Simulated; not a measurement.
**NiF2, rutile type: two electronic states of one cell**

An SCF can end in more than one state. Here NiF2, rutile type, a structure type of another compound, with these elements put in, is run from each state found earlier: which lies lowest, and what else changes?

Computed, not measured: unnamed code, DFT, r2SCAN, plane waves, PAW.

### 1 The structure

It takes space group P4_2/mnm (No. 136, tetragonal). Conventional cell: a = 4.657 Å, b = 4.657 Å, c = 3.062 Å, α = 90.00°, β = 90.00°, γ = 90.00°. Ni (site symmetry mmm) is surrounded by 6 F at 2.00 Å. Around F (site symmetry m2m) lie 3 Ni at 2.00 Å.

Symmetry-reduced, conventional setting; the input below types the cell that was run:

```cif
data_structure
_symmetry_space_group_name_H-M 'P4_2/mnm'
_symmetry_Int_Tables_number 136
_cell_length_a 4.6574
_cell_length_b 4.6574
_cell_length_c 3.0615
_cell_angle_alpha 90.000
_cell_angle_beta 90.000
_cell_angle_gamma 90.000
_cell_volume 66.41
loop_
_atom_site_label
_atom_site_type_symbol
_atom_site_symmetry_multiplicity
_atom_site_Wyckoff_symbol
_atom_site_fract_x
_atom_site_fract_y
_atom_site_fract_z
_atom_site_occupancy
Ni1 Ni 2 a 0.00000 0.00000 0.00000 1
F1 F 4 f 0.30400 0.30400 0.00000 1
```

The states: A, Ni1 up, Ni2 down (collinear spin); B, Ni1 up, Ni2 up (collinear spin). Each run reads its own saved solution as saved_state.

### 2 Run from state A

Input file input.yaml:

```yaml
crystal:
  lattice:
    - [4.65737163, 0.0, 0.0]
    - [0.0, 4.65737163, 0.0]
    - [0.0, 0.0, 3.06153105]
  atoms:
    - { symbol: Ni, position: [0.0, 0.0, 0.0], spin: 2.0 }
    - { symbol: Ni, position: [0.5, 0.5, 0.5], spin: -2.0 }
    - { symbol: F, position: [0.304, 0.304, 0.0] }
    - { symbol: F, position: [0.696, 0.696, 0.0] }
    - { symbol: F, position: [0.804, 0.196, 0.5] }
    - { symbol: F, position: [0.196, 0.804, 0.5] }
kpoints:
  mp_grid: { grid: [5, 5, 8], shift: [0, 0, 0] }
  band_path:
    path:
      - [0.0, 0.0, 0.0]
      - [0.0, 0.5, 0.0]
      - [0.5, 0.5, 0.0]
      - [0.0, 0.0, 0.0]
      - [0.0, 0.0, 0.5]
      - [0.0, 0.5, 0.5]
      - [0.5, 0.5, 0.5]
      - [0.0, 0.0, 0.5]
      - [0.0, 0.5, 0.0]
      - [0.0, 0.5, 0.5]
      - [0.5, 0.5, 0.0]
    npoints: 6
magnetization:
  spin_polarized: true
scf:
  occupations: { method: fermi_dirac, width: 0.0156 }
  lower_state_search: "off"
  max_iter: 200
hamiltonian:
  pseudopotentials: { kind: paw }
  xc: r2scan
basis:
  ecutwfc: 500
  fft_grid_basis: typed
output:
  forces: true
  stress: true
  eigenvalues: true
  bader: true
  populations: true
  elf: true
  write_potential: true
  volumetric_format: npy
  dos:
    e_range: [-12, 8]
    de: 0.05
    projected: { site_lists: { F: [F], Ni: [Ni] } }
checkpoint:
  read: saved_state
```

### 4 State B: the run

input.yaml, as its differences from that of step 2:

```diff
@@ -7,3 +7,3 @@
     - { symbol: Ni, position: [0.0, 0.0, 0.0], spin: 2.0 }
-    - { symbol: Ni, position: [0.5, 0.5, 0.5], spin: -2.0 }
+    - { symbol: Ni, position: [0.5, 0.5, 0.5], spin: 2.0 }
     - { symbol: F, position: [0.304, 0.304, 0.0] }
@@ -14,16 +14,2 @@
   mp_grid: { grid: [5, 5, 8], shift: [0, 0, 0] }
-  band_path:
-    path:
-      - [0.0, 0.0, 0.0]
-      - [0.0, 0.5, 0.0]
-      - [0.5, 0.5, 0.0]
-      - [0.0, 0.0, 0.0]
-      - [0.0, 0.0, 0.5]
-      - [0.0, 0.5, 0.5]
-      - [0.5, 0.5, 0.5]
-      - [0.0, 0.0, 0.5]
-      - [0.0, 0.5, 0.0]
-      - [0.0, 0.5, 0.5]
-      - [0.5, 0.5, 0.0]
-    npoints: 6
 magnetization:
```

(Steps that only read results are left out.)

**Question.** What will these runs give? Wanted: for each run, free energy; largest site moment; size of the net moment; gap; pressure; largest force.

The runs gave:

```csv
state,free energy (meV/atom),largest site moment (μB),size of the net moment (μB/cell),gap (eV),pressure (GPa),largest force (eV/Å),SCF cycles
A,0.0,1.71,0.00,3.02,-0.3,0.09,11
B,10.7,1.74,4.00,2.49,0.1,0.06,12
```

**Reading.** State A wins by 10.7 meV per atom over B. Gaps that take in a band path and gaps read on the mesh alone aren't sampled alike. Every run converged, so convergence alone does not show that a state is the lowest.

Limits of this run: gaps of Fe, Co and Ni magnets can come out low on these datasets.

Of two timed runs behind this (inputs of 6 atoms), the shorter needed 44 s of wall time and the longer 52 s, on one thread (processor not recorded). The program was a development build.
